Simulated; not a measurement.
# Zr2Si4GePd polymorphs, one row open

Level of theory: DFT PBE, scalar-relativistic, plane waves, PAW. All cells share a 420 eV cutoff and Γ-centred k meshes spaced at most about 0.3 Å⁻¹ (about 0.25 or finer for metals, 2π included). No spin polarisation.

Temperature and zero-point effects are left out. Rows are sorted by volume; energies count from the lowest form computed. Coordination counts Pd, Si or Zr atoms around Ge (for each partner element, those within 1.25 times its shortest distance or 1.15 times the sum of covalent radii, where it is the nearest in units of that sum or under 1.3; a plus sign parts groups by distance over the sum of covalent radii).

| row | form | source | atoms | coordination | V (Å³/atom) | gap on mesh (eV) | ΔE (meV/atom) |
| --- | --- | --- | --- | --- | --- | --- | --- |
| 1 | P4/mmm | invented | 8 | Ge 4 | 16.6 | 0 | 107 |
| 2 | I-42m | invented | 8 | Ge 8+4 | 16.6 | 0 | ? |
| 3 | P4/mmm | invented | 8 | Ge 2+8 | 16.8 | 0 | 144 |
| 4 | Pmmn | invented | 16 | Ge 7 | 17.3 | 0 | 0 |
| 5 | Amm2 | invented | 8 | Ge 9 | 17.6 | 0 | 47 |

The cell of row 2:

```
Zr Si Ge Pd
1.0
    -2.98320    2.98320    3.72993
     2.98320   -2.98320    3.72993
     2.98320    2.98320   -3.72993
Zr Si Ge Pd
2 4 1 1
Direct
  0.50000 0.00000 0.50000
  0.00000 0.50000 0.50000
  0.95242 0.54916 0.00000
  0.54916 0.95242 0.00000
  0.04758 0.04758 0.59674
  0.45084 0.45084 0.40326
  0.50000 0.50000 0.00000
  0.00000 0.00000 0.00000
```

Question: How far above the lowest form does the open row lie?

Answer: 29 meV/atom, which puts it above row 4 and below row 5. Counting Pd, Si or Zr atoms around Ge, row 2 has Ge 8+4 and the lowest form (row 4) has Ge 7. The lowest form (row 4) holds Si–Si chains (shortest 2.34 Å); in row 2 the shortest Si–Si distance is 3.04 Å.

An observed structure of this formula, if there is one, may be missing.

The k mesh leaves some 4 meV/atom of noise in the energy of each metallic cell. Cells relaxed within their symmetry can be saddle points. Some structure types and database cells were kept out of the candidates from the start, so a known form may be missing.

The open row is a fairly low-lying competitor, 29 meV/atom above the Pmmn form. Density does not set the order: rows 1 and 2 share a volume of 16.6 Å³/atom yet differ widely in energy, and the lowest form is roomier than both. Nor does energy follow the number of neighbours around Ge.

A likelier factor is how silicon meets its bonding needs. Electropositive Zr donates charge to the Si and Ge framework, and the chains in row 4, with contacts of 2.34 Å, are at ordinary single-bond length. At 3.04 Å, row 2 has no such bonds, but its cell places each Si close to one Pd and one Ge. These heteroatomic contacts, together with Zr–Si bonding, probably recover much of the lost Si–Si bonding energy. Since both forms are metallic, a strict Zintl electron count is only a guide.

The smaller volume of row 2 suggests that pressure would favour it over row 4. The ranking doesn't show whether any of these forms resists decomposition into binary or ternary silicides and germanides.
